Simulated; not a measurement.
## LaSb in the rocksalt structure

Method: HSE06, scalar-relativistic; no spin polarisation; PAW, 420 eV, Γ-centred 6×6×6 mesh, 0.05 eV Gaussian smearing; PAW files: the program's generated set soft_2.

```
La Sb
1.0
     0.00000    3.26697    3.26697
     3.26697    0.00000    3.26697
     3.26697    3.26697    0.00000
La Sb
1 1
Direct
  0.50000 0.50000 0.50000
  0.00000 0.00000 0.00000
```

The start was a prototype's sites filled with these elements; the Crystallography Open Database holds the compound in this structure.

The volume is at zero pressure for this level.

The cell has space group Fm-3m (read at 0.01 Å). In it the stress is 0.00, 0.00, 0.00, 0.00, 0.00, 0.00 GPa and the largest force component 0.000 eV/Å. Each change below starts from this cell, without further relaxation. Stress is in GPa, positive in compression, in the order xx, yy, zz, yz, xz, xy; energies are counted from the cell above and are free energies with the smearing's entropy, which match forces and stress in a metal.

**Question.** What happens when atom 2 (Sb) is moved by 0.20 Å along y?

**Answer.** The energy changes by 73.4 meV per cell, and the force on it along the shift is -0.784 eV/Å (−F/u = 3.92 eV/Å²). Stress: -0.19, 2.15, -0.19, 0.00, 0.00, 0.00.
```tsv
atom	Fx (eV/Å)	Fy	Fz
La1	0.000	0.783	0.000
Sb2	0.000	-0.784	0.000
```
In a harmonic crystal the energy would rise by −½F·u = ½ × 3.92 × 0.20² eV = 78.4 meV, close to the run's value; the rest is anharmonic or numerical.

**Question.** What stress follows from an engineering strain of 3 % in zz, atoms carried along?

**Answer.** -0.48, -0.48, -3.41, 0.00, 0.00, 0.00 GPa; the energy changes by 23.7 meV per cell.
The change of the stress over the strain gives a clamped-atom stiffness of about 114 GPa for this component, a secant value that lies under the elastic constant in tension and over it in compression, by several per cent for each per cent of strain.

No spin–orbit coupling, a notable omission for heavy elements. Pressures of hybrids are less tightly converged. For a metal under a hybrid functional this mesh is coarse.

The rocksalt arrangement resists both distortions tested. Moving Sb against the La sublattice gives a restoring force, so there is no sign of polar off-centring along a cube axis. Inversion symmetry forbids a cubic term in this energy, and a rise of 73.4 meV against the 78.4 meV inferred from the force suggests a positive quartic term, a mode that stiffens with amplitude. The likely reason is closed-shell repulsion, which grows faster on the shortened La–Sb contact than it relaxes on the opposite one. This also explains why the crystal pushes outward along y, with only weak tension across it.

Under axial strain the stress is likewise concentrated along the stretched axis, as expected where La–Sb contacts lie head-on along the cube edges and couple weakly to the transverse directions. Since this strain keeps every atom on an inversion centre, internal relaxation would not lower the clamped-atom stiffness. Resistance to shear and to zone-boundary displacements remains untested, so full mechanical or dynamical stability does not follow.

Run times: 3 timed runs behind this (HSE06 single point; inputs of 2 atoms) took 1.8 to 7.5 min of wall time each, on 4 threads of Intel Xeon at 2.5 GHz (Skylake/Cascade Lake). Launch command: `dft run input.yaml --threads 4 --pin off --max-ram 8192MiB --backend cpu --events-out ev --progress --plain --runs-dir out`. The hosts were shared with other jobs. The program was a development build.
